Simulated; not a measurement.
A single-point calculation of TiSn₃O₈ on the sites of tetragonal HfO2 (relaxed group Pmm2) (no longer in that coordination) with the program, at the level HSE06. Cell and atoms come from a relaxation with r2SCAN.

Input (YAML):
```yaml
crystal:
  lattice:
    - [3.3710775277, 0.0, 0.0]
    - [0.0, 7.2889466714, 0.0]
    - [0.0, 0.0, 5.3998412862]
  atoms:
    - { symbol: Sn, position: [0.5, 0.2517709426, 0.4824134883] }
    - { symbol: Sn, position: [0.0, 0.0, 0.0109224949] }
    - { symbol: O, position: [0.5, 0.0, 0.3136057587] }
    - { symbol: O, position: [0.0, 0.2559588231, 0.1714389986] }
    - { symbol: O, position: [0.0, 0.2626016971, 0.6779920361] }
    - { symbol: O, position: [0.5, 0.0, 0.8135585877] }
    - { symbol: Sn, position: [0.5, 0.7482290574, 0.4824134883] }
    - { symbol: Ti, position: [0.0, 0.5, 0.0125695903] }
    - { symbol: O, position: [0.5, 0.5, 0.3239868586] }
    - { symbol: O, position: [0.0, 0.7440411769, 0.1714389986] }
    - { symbol: O, position: [0.0, 0.7373983029, 0.6779920361] }
    - { symbol: O, position: [0.5, 0.5, 0.8616676639] }
kpoints:
  mp_grid: { grid: [4, 2, 4] }
  band_path:
    path:
      - [0.0, 0.0, 0.0]
      - [0.5, 0.0, 0.0]
      - [0.5, 0.5, 0.0]
      - [0.0, 0.5, 0.0]
      - [0.0, 0.0, 0.5]
      - [0.5, 0.0, 0.5]
      - [0.5, 0.5, 0.5]
      - [0.0, 0.5, 0.5]
    npoints: 1
hamiltonian:
  xc: hse06
scf:
  occupations: { method: fixed }
  n_extra_bands: 7
output:
  forces: true
  stress: true
  eigenvalues: true
```

It took 51 s on 1 × NVIDIA H100 80GB HBM3 with 2 threads of AMD EPYC 7R13 Processor (Zen 3) (shared host), load about 0.7 per core; peak host memory 2.7 GiB.

The output, standing remarks left out:
```
scf.n_extra_bands = 7 over 51 filled bands (N_el = 102.0): the run solves 58 bands
Functional definition: HSE06
Crystal: 12 atoms, lattice volume = 132.683 Å³
Basis set: ecut = 420 eV, 2601 PW (Γ)
Symmetry: 4 space group operations
Space group: Pmm2 (ITA 25)
k-points: 18 of 32 (time reversal used)
[warm-up without exact exchange]
SCF iter   1: HF=-25113.722466 eV  Δρ=5.08e-3  dr2=3.92e-2
SCF iter   2: HF=-25113.736778 eV  Δρ=5.86e-3  dr2=5.27e-2
SCF iter   3: HF=-25113.727505 eV  Δρ=2.10e-3  dr2=4.93e-3
SCF iter   4: HF=-25113.727720 eV  Δρ=1.46e-3  dr2=2.84e-3
SCF iter   5: HF=-25113.727435 eV  Δρ=5.49e-4  dr2=3.37e-4
SCF 1 stopped early in 5 iterations: F = -25113.727203 eV  dr2 = 3.37e-4
[exact exchange on]
Exchange kernel: α = 0.2500, screened, ω = 0.2079 Å⁻¹, Wigner–Seitz truncation, v(0) = 1026.3593 eV·Å³, q-mesh 4×2×4
SCF iter   1: HF=-25124.244547 eV  Δρ=2.23e-2  dr2=9.47e-1
preconditioner: auto → none  [insulator: Δε(μ)=3.519 eV  ℏωp=31.3 eV]
SCF iter   2: HF=-25124.222885 eV  Δρ=2.60e-2  dr2=1.15e0
SCF iter   3: HF=-25124.017006 eV  Δρ=5.35e-3  dr2=3.31e-2
SCF iter   4: HF=-25124.077204 eV  Δρ=2.94e-3  dr2=1.19e-2
SCF iter   5: HF=-25124.074298 eV  Δρ=9.87e-4  dr2=1.45e-3
SCF iter   6: HF=-25124.075162 eV  Δρ=7.41e-4  dr2=7.74e-4
SCF iter   7: HF=-25124.075002 eV  Δρ=1.24e-4  dr2=3.51e-5
SCF iter   8: HF=-25124.075098 eV  Δρ=1.92e-4  dr2=5.60e-5
SCF iter   9: HF=-25124.075086 eV  Δρ=5.06e-5  dr2=6.15e-6
SCF 2 stopped early in 9 iterations: F = -25124.075082 eV  dr2 = 6.15e-6
hybrid outer 1: dexx = +7.243e-2 eV, tail = 3.75e-4 eV
SCF iter   1: HF=-25124.072217 eV  Δρ=1.12e-4  dr2=1.72e-5
SCF iter   2: HF=-25124.072238 eV  Δρ=6.97e-5  dr2=8.35e-6
SCF iter   3: HF=-25124.072237 eV  Δρ=1.75e-5  dr2=3.40e-7
SCF iter   4: HF=-25124.072238 eV  Δρ=1.58e-5  dr2=2.57e-7
SCF iter   5: HF=-25124.072238 eV  Δρ=6.97e-6  dr2=6.48e-8
SCF iter   6: HF=-25124.072238 eV  Δρ=9.50e-7  dr2=3.86e-9
SCF iter   7: HF=-25124.072238 eV  Δρ=2.61e-6  dr2=9.54e-9
SCF iter   8: HF=-25124.072238 eV  Δρ=6.87e-7  dr2=5.81e-10
SCF 3 converged in 8 iterations: F = -25124.072238 eV  dr2 = 5.81e-10
hybrid outer 2: dexx = +1.157e-5 eV, tail = 2.76e-7 eV, Δε = 3.76e-3 eV, ΔF = 2.30e-2 eV/Å
SCF iter   1: HF=-25124.072235 eV  Δρ=2.99e-6  dr2=1.72e-8
SCF iter   2: HF=-25124.072235 eV  Δρ=1.34e-6  dr2=2.10e-9
SCF 4 converged in 2 iterations: F = -25124.072235 eV  dr2 = 2.10e-9
hybrid outer 3: dexx = +1.581e-8 eV, tail = 5.22e-9 eV, Δε = 1.41e-4 eV, ΔF = 2.55e-4 eV/Å
hybrid SCF converged: 3 outer / 19 inner (+5 warm-up)
Free energy (F): -25124.072235 eV
Fermi energy:    9.066827 eV
--- Forces (eV/Å), atoms counted from 1 ---
  atom   1  Sn      0.00000      0.01241      0.03302
  atom   2  Sn      0.00000      0.00000    -0.01396
  atom   3  O       0.00000      0.00000      0.08182
  atom   4  O       0.00000      0.02288    -0.08820
  atom   5  O       0.00000    -0.00808    -0.20112
  atom   6  O       0.00000      0.00000      0.19630
  atom   7  Sn      0.00000    -0.01241      0.03302
  atom   8  Ti      0.00000      0.00000    -0.04739
  atom   9  O       0.00000      0.00000      0.05199
  atom  10  O       0.00000    -0.02288    -0.08820
  atom  11  O       0.00000      0.00808    -0.20112
  atom  12  O       0.00000      0.00000      0.24382
--- Stress (GPa, compression-positive) ---
       -3.011297       0.000000       0.000000
        0.000000      -2.355468       0.000000
        0.000000       0.000000      -1.371640
  P = ⅓ Tr σ = -2.2461 GPa (-22.461 kbar)
--- Band table (eV; the first three rows and the last of 18) ---
  k-point 0: bands = […, 7.8700, 8.0698, 8.4119, 8.6272, 8.7681, 8.9941, 12.5639, 13.7519, 13.9430, 14.9132, …]
  k-point 1: bands = […, 7.7909, 8.0078, 8.1231, 8.3367, 8.6448, 9.0299, 13.3976, 13.7905, 13.9553, 15.0242, …]
  k-point 2: bands = […, 7.6493, 7.7192, 7.8443, 8.0202, 8.6622, 9.0668, 13.8278, 13.9076, 14.4691, 15.0248, …]
  k-point 17: bands = […, 7.8964, 8.0768, 8.1964, 8.3443, 8.3537, 8.5655, 13.7063, 14.3858, 14.6079, 14.7501, …]
```

The rows of the band table are 0: (0, 0, 0) = Γ, 1: (0, 0, 1/4), 2: (0, 0, -1/2) = Z, 17: (-1/2, -1/2, -1/2) = R.

bands.tsv, columns around the gap (it counts bands from 0):
```tsv
# k_distance	band_46	band_47	band_48	band_49	band_50	band_51	band_52	band_53	band_54
# fermi_ev = 9.066827
# [0, 0, 0] at k_distance = 0.000000
# [0.5, 0, 0] at k_distance = 0.931925
# [0.5, 0.5, 0] at k_distance = 1.362933
# [0, 0.5, 0] at k_distance = 2.294858
# [0, 0, 0.5] at k_distance = 3.018911
# [0.5, 0, 0.5] at k_distance = 3.950836
# [0.5, 0.5, 0.5] at k_distance = 4.381844
# [0, 0.5, 0.5] at k_distance = 5.313769
# levels_relative_to = fermi_ev
0.000	-0.997	-0.655	-0.440	-0.299	-0.073	3.497	4.685	4.876	5.846
0.932	-0.747	-0.476	-0.451	-0.223	-0.086	4.816	5.354	5.679	5.855
1.363	-0.875	-0.769	-0.518	-0.484	-0.184	4.813	5.069	5.360	5.640
2.295	-0.669	-0.658	-0.652	-0.418	-0.223	4.536	4.721	4.998	5.715
3.019	-1.348	-1.222	-1.047	-0.405	0.000	4.761	4.841	5.402	5.958
3.951	-0.996	-0.856	-0.831	-0.629	-0.517	4.641	5.504	5.614	5.944
4.382	-0.990	-0.870	-0.723	-0.713	-0.501	4.640	5.319	5.541	5.683
5.314	-1.258	-0.943	-0.621	-0.280	-0.163	4.781	4.996	5.026	6.047
```
In order the rows are Γ, X, S, Y, Z, U, R, T.

With HSE06 the valence top lies at Z and the conduction bottom at Γ, 3.50 eV higher; the smallest vertical gap, at Γ, is 3.57 eV. Edges are sought over the mesh and the listed points. The mean pressure at these positions is -2.2 GPa, compression counted positive. The stress of a hybrid is loosely converged here. The largest force is 0.24 eV/Å.

No spin polarisation and no zero-point or thermal motion; the cell was built from a prototype and may be hypothetical.

No spin-orbit coupling is included; it can move band edges with weight on the heavy atoms by tenths of an eV.

The meshes of the hybrids are coarse, so their gaps aren't converged to the digits shown.
